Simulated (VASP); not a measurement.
Cr3B4: relaxation of cell and atoms with PBE

The system is Cr3B4.

```
CELL_PARAMETERS angstrom
3.82498 0.00000 0.00000
-1.91249 3.31253 0.00000
0.00000 0.00000 6.15124
ATOMIC_POSITIONS crystal
Cr 0.00000 0.00000 0.29136
Cr 0.00000 0.00000 0.70864
Cr 0.00000 0.00000 0.00000
B 0.33333 0.66667 0.80038
B 0.33333 0.66667 0.19962
B 0.66667 0.33333 0.19962
B 0.66667 0.33333 0.80038
```

The cell was built by a generator and needn't be a form met in nature.

```
Program                : VASP 6.6.1
Task                   : relaxation of cell and atoms
Functional             : PBE
Potentials or basis    : VASP PAW PBE potentials, release 64 (Cr_pv, B)
Cutoff                 : 520 eV
k mesh                 : 5 × 5 × 3
Occupations            : gaussian, width 0.15 eV
Spin                   : collinear spin, ferromagnetic start
Starting moments       : [3.0, 3.0, 3.0, 0.0, 0.0, 0.0, 0.0] μB
Further INCAR settings : PREC = Normal; ALGO = Fast; EDIFF = 0.0001; IBRION = 2; EDIFFG = -0.08; NSW = 24; ISIF = 3
```

```json
{
  "Relaxed volume": "8.49 Å³/atom",
  "Relaxed cell": "a = 2.950 Å, b = 2.950 Å, c = 7.889 Å, α = 90.00°, β = 90.00°, γ = 120.00°",
  "Space group after relaxing (to 0.05 Å)": "P6/mmm (No. 191)",
  "Energy gained by relaxing": "1527.2 meV/atom",
  "Ionic steps": "10",
  "Pressure after relaxing": "0.5 GPa",
  "Largest force after relaxing": "0.073 eV/Å",
  "Band gap on the k mesh": "none (metal or under the smearing width)",
  "Net moment": "0.00 μB per cell",
  "Valence electrons inside the program's atomic spheres": "Cr 11.10, 11.05; B 2.09"
}
```

Forces in eV/Å, atoms in the order of the input:
```
Cr   0.000  0.000 -0.004
Cr   0.000  0.000  0.004
Cr   0.000  0.000  0.000
B    0.000  0.000  0.073
B    0.000  0.000 -0.073
B    0.000  0.000 -0.073
B    0.000  0.000  0.073
```

Stress tensor (GPa, compression positive):
```
0.69 0.00 0.00
0.00 0.69 0.00
0.00 0.00 0.16
```

The path:
```
step  energy change (eV)  largest force (eV/Å)  pressure (GPa)  volume (Å³)
   1              0.0000                8.4571           -4.71        77.94
   2             -7.2543                0.6505          -33.51        72.22
   3             -8.7449                4.4279          -25.74        68.88
   4             -8.2586                0.1950           58.73        51.05
   5            -10.5300                2.0283           -3.66        59.92
   6            -10.5386                1.9053            0.53        59.34
   7            -10.6807                0.0777           -3.38        60.33
   8            -10.6814                0.1149           -2.89        60.25
   9            -10.6868                0.0848            2.16        58.98
  10            -10.6906                0.0728            0.51        59.44
```

Final structure:
```cif
data_structure
_symmetry_space_group_name_H-M 'P 1'
_symmetry_Int_Tables_number 1
_cell_length_a 2.9496
_cell_length_b 2.9496
_cell_length_c 7.8893
_cell_angle_alpha 90.000
_cell_angle_beta 90.000
_cell_angle_gamma 120.000
_cell_volume 59.44
loop_
_atom_site_label
_atom_site_type_symbol
_atom_site_fract_x
_atom_site_fract_y
_atom_site_fract_z
_atom_site_occupancy
Cr1 Cr 0.00000 0.00000 0.36467 1
Cr2 Cr 0.00000 0.00000 0.63533 1
Cr3 Cr 0.00000 0.00000 0.00000 1
B1 B 0.33333 0.66667 0.80810 1
B2 B 0.33333 0.66667 0.19190 1
B3 B 0.66667 0.33333 0.19190 1
B4 B 0.66667 0.33333 0.80810 1
```

Levels at points of the mesh, in eV from the Fermi level:
Spin up:
```tsv
k point	band 20	band 21	band 22	band 23	band 24	band 25	band 26	band 27	band 28	band 29
(0.00, 0.00, 0.00)	-1.61	-1.61	-1.32	-1.32	-1.25	-1.25	0.28	0.77	0.77	0.78
```
Spin down:
```tsv
k point	band 22	band 23	band 24	band 25	band 26	band 27
(0.00, 0.00, 0.00)	-1.32	-1.32	-1.25	-1.25	0.28	0.78
```

It took 2.2 min on 4 MPI ranks on Intel(R) Xeon(R) Platinum 8259CL CPU @ 2.50GHz (Skylake/Cascade Lake) (shared host), peak memory 0.2 GiB a rank.

Caveat: the k mesh is coarse (spacing up to 0.38 Å⁻¹), so the values aren't converged; the starting moments collapsed, and a magnetic state may lie lower; the volume moved by over 15 % at a fixed basis, so the end points are rough.
